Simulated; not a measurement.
# LaB6: what a change of scf.eigensolver.kind, hamiltonian.hubbard, kpoints.mp_grid.grid does

Computed with a plane-wave PAW code (scalar-relativistic, PAW set soft_2): PBE, no spin polarisation, 420 eV cutoff, k-mesh 8×8×8. These are the settings of the reference run.

Cell:

```xyz
7
Lattice="4.1548 0.0000 0.0000 0.0000 4.1548 0.0000 0.0000 0.0000 4.1548" Properties=species:S:1:pos:R:3 pbc="T T T"
La    0.0000    0.0000    0.0000
B     0.8302    2.0774    2.0774
B     3.3246    2.0774    2.0774
B     2.0774    2.0774    0.8302
B     2.0774    2.0774    3.3246
B     2.0774    0.8302    2.0774
B     2.0774    3.3246    2.0774
```

The reference run of this cell is solved again as a single point with these keys changed:

| key | reference run | changed run |
| --- | --- | --- |
| scf.eigensolver.kind | not typed | davidson |
| hamiltonian.hubbard | not typed | {sites: [{species: La, l: f, u_eff: 8.0}], double_counting: fll} |
| kpoints.mp_grid.grid | [8, 8, 8] | [6, 6, 6] |

Q: How does the changed run end?

A: 

```
            quantity  reference run  changed run
      pressure (GPa)            0.0          1.8
largest force (eV/Å)           0.00         0.13
gap on the mesh (eV)           0.00         0.00
```

The Hamiltonian isn't the same, so energies aren't compared. It took 9 iterations.

Caveats: a single point, atoms not relaxed again; a change of U can also leave the f or d shell in another state.

Timing: of two timed runs behind this (inputs of 7 atoms), the shorter took 0.91 s of wall time and the longer 2.4 s, on 8 threads of Arm Neoverse V2. Among them: PBE cell relaxation, 2.4 s. Launch command: `dft run input.yaml --threads 8 --pin off --max-ram 14336MiB --backend cpu --events-out ev --progress --plain --runs-dir out`. The hosts were shared with other jobs. The program was a development build.
